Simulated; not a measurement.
## Nb-93 NMR of the central transition in LiNbO3

Cell: a structure deposited in the COD, ions relaxed with PBE at fixed cell.

Space group R-3:H (No. 148); a = 5.2120, c = 14.3560 Å, γ = 120.00°.

```
site  Wyckoff  site symmetry       x       y       z
  Li       6c             3.  0.0000  0.0000  0.6435
  Nb       6c             3.  0.0000  0.0000  0.8560
   O      18f              1  0.3615  0.9841  0.4223
```

One atom of each set is listed; the run and its k-mesh use a cell of 10 atoms with edges of 5.65, 5.65, 5.65 Å.

All values are calculated (DFT, PBEsol, plane waves and PAW, scalar-relativistic, 420 eV cutoff, Γ-centred 7×7×7 k-points, Fermi–Dirac smearing 0.02 eV), not measured.

Nb-93 has I = 9/2 and Q = -320.0 mb (Pyykkö 2018); at 9.4 T its Larmor frequency is ν₀ = 98.2 MHz (from the bare nuclear moment; shielding lowers the observed one by a per cent or two). Only the quadrupole interaction is simulated: positions count from each site's isotropic chemical shift, and shift anisotropy, dipolar and J coupling are left out.

Simulated pattern of one Nb site (static powder, Gaussian broadening 6 kHz):

(offset (kHz), height): (-176.1, 0), (-168.9, 1), (-161.6, 66), (-154.4, 100), (-147.2, 60), (-139.9, 48), (-132.7, 41), (-125.4, 37), (-118.2, 34), (-111.0, 32), (-103.7, 30), (-96.5, 28), (-89.2, 28), (-82.0, 26), (-74.8, 26), (-67.5, 25), (-60.3, 25), (-53.0, 24), (-45.8, 24), (-38.6, 24), (-31.3, 23), (-24.1, 24), (-16.9, 23), (-9.6, 24), (-2.4, 23), (4.9, 18), (12.1, 19), (19.3, 19), (26.6, 20), (33.8, 21), (41.1, 22), (48.3, 24), (55.5, 26), (62.8, 29), (70.0, 33), (77.3, 42), (84.5, 71), (91.7, 47), (99.0, 1), (106.2, 0)

Question: Which |C_Q| and η does the pattern imply?

Answer: The pattern spans 250 kHz before broadening and its centre of gravity is at -47.9 kHz, which fixes P_Q; the places of the horns and steps fix η. That gives P_Q = 58.2 MHz, |C_Q| = 58.2 MHz and η = 0.00. The sign of C_Q can't be read from the pattern.

An axis of threefold or higher order runs through Nb, so V_zz lies along it and η is zero.

The largest force is 0.3 eV/Å, so the atoms aren't at the calculated equilibrium and relaxing them would move these values. Without spin–orbit coupling (the program notes it for Nb) the gradients can shift by some per cent, and by up to a factor of two, as the program warns.

The run behind this (10 atoms in its input) took 4.4 s (wall time) on 4 threads of Intel Xeon Platinum 8488C (Sapphire Rapids), with a peak memory of 0.68 GiB. The command was `dft run input.yaml --threads 4 --pin off --max-ram 8192MiB --backend cpu --events-out ev --progress --plain --runs-dir out`. The host was shared with other jobs. The program was a development build.
